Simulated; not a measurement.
All cells below were computed with r2SCAN (plane-wave PAW, no spin polarisation, atoms fixed as given).

Question: Rank them by the largest force on an atom, smallest first.
A.
ZnBr2 (500 eV, 3×5×3 mesh on the cell that ran, as a rule the primitive one, fermi-dirac 0.0433 eV)
```
Zn Br
1.0
     5.77308    3.39110   -0.03596
    -1.95193    3.43886    0.07581
    -0.07522   -2.19658    5.96389
Zn Br
2 4
Direct
  0.99335 0.01895 0.02331
  0.47297 0.56440 0.00388
  0.13310 0.39074 0.76710
  0.61133 0.85459 0.77457
  0.40365 0.14501 0.26937
  0.86810 0.66204 0.24050
```
B.
Na2ZnGa (500 eV, 3×3×3 mesh on the cell that ran, as a rule the primitive one, fermi-dirac 0.0674 eV)
```
CELL_PARAMETERS angstrom
4.57664 3.69335 0.12069
4.66438 -3.80204 -0.09223
-0.01703 -0.15783 -5.77090
ATOMIC_POSITIONS crystal
Ga 0.77120 0.21913 0.74677
Ga 0.19456 0.76649 0.25366
Zn 0.56388 0.49382 0.99089
Zn 0.50149 0.51880 0.52396
Na 0.30008 0.02505 0.74687
Na 0.66027 0.95971 0.23949
Na 0.04214 0.31853 0.25765
Na 0.97679 0.68066 0.74371
```
C.
Lu (500 eV, 4×5×5 mesh on the cell that ran, as a rule the primitive one, gaussian 0.0108 eV)
```cif
data_structure
_symmetry_space_group_name_H-M 'P 1'
_symmetry_Int_Tables_number 1
_cell_length_a 4.2652
_cell_length_b 3.9250
_cell_length_c 3.8313
_cell_angle_alpha 77.478
_cell_angle_beta 94.080
_cell_angle_gamma 98.324
_cell_volume 61.90
loop_
_atom_site_label
_atom_site_type_symbol
_atom_site_fract_x
_atom_site_fract_y
_atom_site_fract_z
_atom_site_occupancy
Lu1 Lu 0.09710 0.07740 0.97928 1
Lu2 Lu 0.58045 0.66569 0.52630 1
```

Answer: C (0.63 eV/Å), A (0.95 eV/Å), B (1.11 eV/Å).

Origins: Lu, a disordered cell; ZnBr2, a strained cell with displaced atoms; Na2ZnGa, a cell with some sites substituted. Caveats for one or more cells: the k mesh is coarse if the cell is a metal.

Cost: 3 timed runs behind this (inputs of 2 to 8 atoms) needed 33 to 54 s of wall time each, on 2 threads (processor not recorded). The program was a development build.
